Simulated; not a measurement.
Input

```yaml
crystal:
  lattice:
    - [2.8920129062, 0.0, 0.0]
    - [0.0, 2.8920129062, 0.0]
    - [0.0, 0.0, 2.8920129062]
  atoms:
    - { symbol: Sc, position: [0.0, 0.0, 0.0] }
hamiltonian:
  xc: lda
  pseudopotentials:
    kind: paw
    paw:
      Sc: "pseudopotentials/Sc.paw"
basis:
  ecutwfc: 420
  fft_grid_basis: typed
kpoints:
  mp_grid: { grid: [12, 12, 12], shift: [0, 0, 0] }
magnetization:
  spin_polarized: false
scf:
  occupations: { method: fermi_dirac, width: 0.1 }
  lower_state_search: "off"
output:
  stress: true
```

and its output:

```
Warning: the record states the generating functional pbe (its physics header spells it `PBE`), which answers neither for hamiltonian.xc's functional nor for the lda family's — results may be inconsistent (PPs are generated against a specific XC)
Engine: dft, aarch64-unknown-linux-gnu
Pseudopotentials: kind: paw
Pseudopotential: Sc, paw, valence charge 11, recommended cutoff 420 eV (normal) 
Functional definition: SPW92
  exchange = slater_x
  correlation = pw_c
Crystal: 1 atoms, lattice volume = 24.188 Å³
Basis set: ecut = 420 eV, 461 PW (Γ)
Bands: 10, of which v1, the nominal top of the filled ones, is band 6 counted from 1 (5 counted from 0)
Symmetry: 48 space group operations
Space group: Pm-3m (ITA 221), of the structure as read, at distance tolerance 2.9e-5 Å
k-points: 84 of 1728
Non-local potential: Sc, projectors of the file, l = 0: 3, l = 1: 2, l = 2: 3, l = 3: 1
PAW form: soft (Blöchl's): semilocal exchange-correlation on the pseudo side does not see the compensation charge
PAW frozen core: Sc, regenerated for the run's functional, and the local potential with it (the file was generated under x = pbe(κ = 0.804, μ = 0.2195149727645171), c = pbe(β = 0.06672455060314922))
PAW one-centre angular grid: Sc, 590 points (default); XC on 64 Gauss nodes
Initial density: superposition of atomic densities (neutral atoms: chi_scale 0, normalization atom), corrected by the library's trained network
Initial wavefunctions: pseudopotential atomic-orbital guess
Functional: x = slater, c = lda
SCF iter   1: F=—  HF=-2088.318244 eV  |F-HF|=—  |Δ(HF+E_count)|=         —  Δρ=7.73e-3  dr2=1.62e-2  ethr=1.77e-3  ⟨swp⟩=4.4  Hψ=4594  notcnv=0
SCF iter   2: F=—  HF=-2088.315654 eV  |F-HF|=—  |Δ(HF+E_count)|=   2.59e-3  Δρ=4.75e-3  dr2=6.46e-3  ethr=1.47e-4  ⟨swp⟩=1.0  Hψ=1512  notcnv=0
SCF iter   3: F=—  HF=-2088.314064 eV  |F-HF|=—  |Δ(HF+E_count)|=   1.59e-3  Δρ=5.13e-4  dr2=7.40e-5  ethr=5.88e-5  ⟨swp⟩=1.7  Hψ=918  notcnv=0
SCF iter   4: F=—  HF=-2088.314060 eV  |F-HF|=—  |Δ(HF+E_count)|=   3.25e-6  Δρ=3.36e-4  dr2=2.69e-5  ethr=6.73e-7  ⟨swp⟩=2.0  Hψ=1334  notcnv=0
SCF iter   5: F=—  HF=-2088.314054 eV  |F-HF|=—  |Δ(HF+E_count)|=   6.23e-6  Δρ=1.26e-4  dr2=3.70e-6  ethr=2.45e-7  ⟨swp⟩=2.2  Hψ=1029  notcnv=0
SCF iter   6: F=—  HF=-2088.314053 eV  |F-HF|=—  |Δ(HF+E_count)|=   9.87e-7  Δρ=2.34e-5  dr2=1.28e-7  ethr=3.37e-8  ⟨swp⟩=2.9  Hψ=1342  notcnv=0
SCF iter   7: F=-2088.314053 eV  HF=-2088.314053 eV  |F-HF|=1.05e-9  |Δ(HF+E_count)|=   3.53e-8  Δρ=2.44e-6  dr2=1.38e-9  ethr=9.09e-10  ⟨swp⟩=3.5  Hψ=2258  notcnv=0
SCF 1 converged in 7 iterations: F = -2088.314053 eV  dr2 = 1.38e-9
SCF converged after 7 iterations
Free energy (F): -2088.314053 eV
Harris-Foulkes:  -2088.314053 eV  (|F-HF|=1.05e-9)
Internal energy: -2088.228721 eV  (E = F + TS)
E sigma→0 (E₀):  -2088.271387 eV
Entropy (-TS):   -0.085332 eV (-85.332 meV/atom)
Fermi energy:    9.280289 eV
--- Per-component energies (eV) ---
  E_band       = -166.691212
  E_kinetic    = 261.688672
  E_local      = -871.080837  (includes V_loc(G=0)·N_el)
  E_nonlocal   = 89.091847
  E_hartree    = 300.144927
  E_xc         = -102.805646
  E_vxc        = -128.149864  (∫ρ·V_xc dr)
  E_paw        = -910.876324  (= ΣΔE_a)
  E_vpaw       = -118.532189  (= ΣTr[D̂ρ^β])
  E_aug_tail   = 0.000009  (compensation charges beyond the density's cutoff)
  E_ewald      = -854.696292
  E_core_change = 0.304923  (= ΣΔE_core)
  E_smearing   = -0.085332  (= −TS)
  E_closure    = 0.000000  (closes the sum)
  Σ components = -2088.314053   (vs F -2088.314053, Δ=0.00e0)
--- Stress (GPa, compression-positive) ---
       -1.536756       0.000000       0.000000
        0.000000      -1.536756       0.000000
        0.000000       0.000000      -1.536756
  P = ⅓ Tr σ = -1.5368 GPa (-15.368 kbar)
```

The run behind this took 0.56 s of wall time on 2 threads (processor not recorded). The program was a development build.
